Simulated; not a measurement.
Molecular dynamics on a 2×2×2 supercell (16 atoms) of LaBi (rocksalt), relaxed with r2SCAN. Forces come from PBEsol: a Langevin thermostat at fixed volume, 100 K, steps of 3 fs. Spin polarisation is off, nuclei are classical, and the run is far too short for thermal averages.

```yaml
crystal:
  lattice:
    - [0.0, 6.6599684357, 6.6599684357]
    - [6.6599684357, 0.0, 6.6599684357]
    - [6.6599684357, 6.6599684357, 0.0]
  atoms:
    - { symbol: La, position: [0.0, 0.0, 0.0] }
    - { symbol: Bi, position: [0.25, 0.25, 0.25] }
    - { symbol: La, position: [0.0, 0.0, 0.5] }
    - { symbol: Bi, position: [0.25, 0.25, 0.75] }
    - { symbol: La, position: [0.0, 0.5, 0.0] }
    - { symbol: Bi, position: [0.25, 0.75, 0.25] }
    - { symbol: La, position: [0.0, 0.5, 0.5] }
    - { symbol: Bi, position: [0.25, 0.75, 0.75] }
    - { symbol: La, position: [0.5, 0.0, 0.0] }
    - { symbol: Bi, position: [0.75, 0.25, 0.25] }
    - { symbol: La, position: [0.5, 0.0, 0.5] }
    - { symbol: Bi, position: [0.75, 0.25, 0.75] }
    - { symbol: La, position: [0.5, 0.5, 0.0] }
    - { symbol: Bi, position: [0.75, 0.75, 0.25] }
    - { symbol: La, position: [0.5, 0.5, 0.5] }
    - { symbol: Bi, position: [0.75, 0.75, 0.75] }
kpoints:
  mp_grid: { grid: [2, 2, 2] }
hamiltonian:
  xc: pbesol
scf:
  occupations: { method: fermi_dirac, width: 0.02 }
md:
  ensemble: nvt_langevin
  temperature: 100
  timestep: 3.0
  n_steps: 20
  initial_velocities: maxwell_boltzmann
  seed: 7890
```

Run as `dft run input.yaml --threads 4 --pin off --max-ram 3686MiB --backend cpu --events-out ev --progress --plain --runs-dir out`. Wall time 3.4 min on 4 threads of Arm Neoverse V1, with other jobs on the host, load about 0.9 per core; peak host memory 2.4 GiB.

```
step  t (fs)  T (K)  free energy F from step 0 (meV/atom)  kinetic energy (meV/atom)  largest force (eV/Å)
   0       0     94                                   0.0                       12.1                  0.00
   1       3     97                                   0.0                       12.5                  0.03
   2       6     91                                   0.1                       11.8                  0.07
   3       9     88                                   0.2                       11.4                  0.10
   4      12     88                                   0.4                       11.3                  0.13
   5      15     93                                   0.7                       12.0                  0.16
   6      18     89                                   0.9                       11.6                  0.19
   7      21     90                                   1.3                       11.6                  0.22
   8      24     86                                   1.6                       11.2                  0.25
   9      27     79                                   2.0                       10.2                  0.27
  10      30     84                                   2.4                       10.9                  0.29
  11      33     67                                   2.9                        8.7                  0.31
  12      36     73                                   3.3                        9.4                  0.33
  13      39     63                                   3.7                        8.2                  0.34
  14      42     63                                   4.2                        8.2                  0.36
  15      45     51                                   4.6                        6.6                  0.37
  16      48     49                                   4.9                        6.3                  0.38
  17      51     53                                   5.3                        6.8                  0.38
  18      54     53                                   5.6                        6.9                  0.39
  19      57     51                                   5.9                        6.6                  0.39
  20      60     52                                   6.1                        6.7                  0.39
```

The temperature starts at 94 K, is lowest at step 16 (49 K, 48 fs) and ends at 52 K. The thermostat hasn't had time to restore it. The atoms start on their lattice sites with kinetic energy alone, so much of it first passes into potential energy. By the last step the atoms have moved 0.05 Å in the root mean square, the drift of the whole cell taken out, 0.08 Å at most.

Positions (Å) and forces (eV/Å) at step 20:
```
La  -0.034  -0.014  -0.039     0.201   0.001   0.122
Bi   3.310   3.342   3.273    -0.020  -0.076   0.291
La   3.296   3.305   0.055     0.166  -0.006  -0.335
Bi   6.584   6.642   3.333     0.311   0.094  -0.015
La   3.325  -0.047   3.374    -0.051   0.147  -0.277
Bi   6.654   3.317   6.629     0.050   0.065   0.207
La   6.588   3.323   3.373     0.265   0.013  -0.288
Bi  10.017   6.607   6.627    -0.154   0.183   0.167
La   0.022   3.334   3.318    -0.139  -0.046   0.071
Bi   3.337   6.659   6.650    -0.017  -0.045   0.087
La   3.332   6.694   3.336    -0.086  -0.068  -0.049
Bi   6.673  10.023   6.683    -0.016  -0.162  -0.069
La   3.380   3.338   6.676    -0.281  -0.034  -0.101
Bi   6.686   6.664   9.988    -0.159  -0.034  -0.035
La   6.676   6.683   6.631    -0.060   0.015   0.065
Bi   9.976  10.001   9.948    -0.009  -0.047   0.159
```
